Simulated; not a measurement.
**SbRu: changes ranked by their effect on the pressure**

```xyz
2
Lattice="0.0000 2.6942 2.6942 2.6942 0.0000 2.6942 2.6942 2.6942 0.0000" Properties=species:S:1:pos:R:3 pbc="T T T"
Ru    0.0000    0.0000    0.0000
Sb    2.6942    2.6942    2.6942
```

Atoms are numbered in the order listed.

The structure comes from a relaxation in the same program, started in the rocksalt type, and has space group Fm-3m. Whether it is a known phase or the ground state wasn't checked.

Spin polarisation is left out, and whether a magnetic state lies lower isn't shown here.

The calculation used DFT, PBE, all-electron LAPW, scalar-relativistic.

Sampling and basis: a Γ-centred 12×12×12 k mesh, Fermi–Dirac smearing of 0.08 eV, basis error target 0.5 meV/atom, no spin polarisation.

Spin–orbit coupling is off unless a change turns it on.

In this reference run the pressure is 0.0 GPa (positive in compression). Each change below is made alone, on the same k mesh, with fractional coordinates held unless an atom is moved; x, y and z are the Cartesian axes.

(1) Order the changes by the shift of the pressure, most negative first.
A. atom 2 (Sb) moved by (0.1414, 0.1414, 0.0000) Å
B. volume scaled by 1.025
C. x and y strained by +2 %, z held
D. xy engineering shear strain of +2 %
E. volume scaled by 0.975

Answers

(1) C (-4.7 GPa), B (-3.1 GPa), D (0.0 GPa), A (+2.5 GPa), E (+3.6 GPa).

Timing: 6 timed runs behind this (inputs of 2 atoms) took 31 s to 3 min of wall time each (median 54 s), on one thread of Arm Neoverse V1 or Arm Neoverse V2. Launch command: `dft run input.yaml --threads 1 --pin off --max-ram 2048MiB --backend cpu --events-out ev --progress --plain --runs-dir out`. The hosts were shared, so the times are rough. The program was a development build.
